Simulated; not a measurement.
Method: DFT PBE+D3(BJ), scalar-relativistic, plane waves, PAW. Settings: cutoff 420 eV, Γ-centred meshes spaced at most about 0.3 Å⁻¹ (2π included), Gaussian smearing. No spin polarisation in the final relaxations.

All energies are static (0 K, no zero-point motion).

Two relaxed structures of InSF:

1.

```xyz
3
Lattice="3.7200 0.0000 0.0000 -1.8600 3.2216 0.0000 0.0000 0.0000 4.9127" Properties=species:S:1:pos:R:3 pbc="T T T"
In    1.8600    1.0739    3.3252
S     0.0000    0.0000    4.5894
F     0.0000    2.1478    2.2262
```

2.

```xyz
3
Lattice="3.5377 -1.7697 0.0000 3.5377 1.7697 0.0000 -0.2572 0.0000 4.9114" Properties=species:S:1:pos:R:3 pbc="T T T"
In    4.9092    0.0000    1.5070
S     0.0215    0.0000    0.3309
F     1.9075    0.0000    2.7582
```

Question: Which is lower in energy, and by how much?

Answer: Cell 2 is lower, by 18 meV/atom. Cell 1 has space group P3m1 (No. 156), 19.6 Å³/atom and a gap of 1.20 eV on its mesh; cell 2 has space group Cm (No. 8), 20.5 Å³/atom and a gap of 1.15 eV. Counting F or S atoms around In (for each partner element, those within 1.25 times its shortest distance or 1.15 times the sum of covalent radii, where it is the nearest in units of that sum or under 1.3; a plus sign parts groups by distance over the sum of covalent radii), cell 1 has In 3+3 and cell 2 has In 5. Both come from invented guesses.

Kohn–Sham gaps at this level usually fall short of measured ones. Cells relaxed within their symmetry can be saddle points. The Cm cell of InSF came from shaking the P3m1 one.

Time and hardware: of two of the runs behind this (PBE+D3(BJ) cell relaxation; inputs of 3 atoms), the shorter needed 79 s of wall time and the longer 2 min, on one thread of Intel Xeon at 2.5 GHz (Skylake/Cascade Lake). Launch command: `dft run input.yaml --threads 1 --pin off --max-ram 2560MiB --backend cpu --events-out ev --progress --plain --runs-dir out`. The hosts were shared with other jobs. The program was a development build.
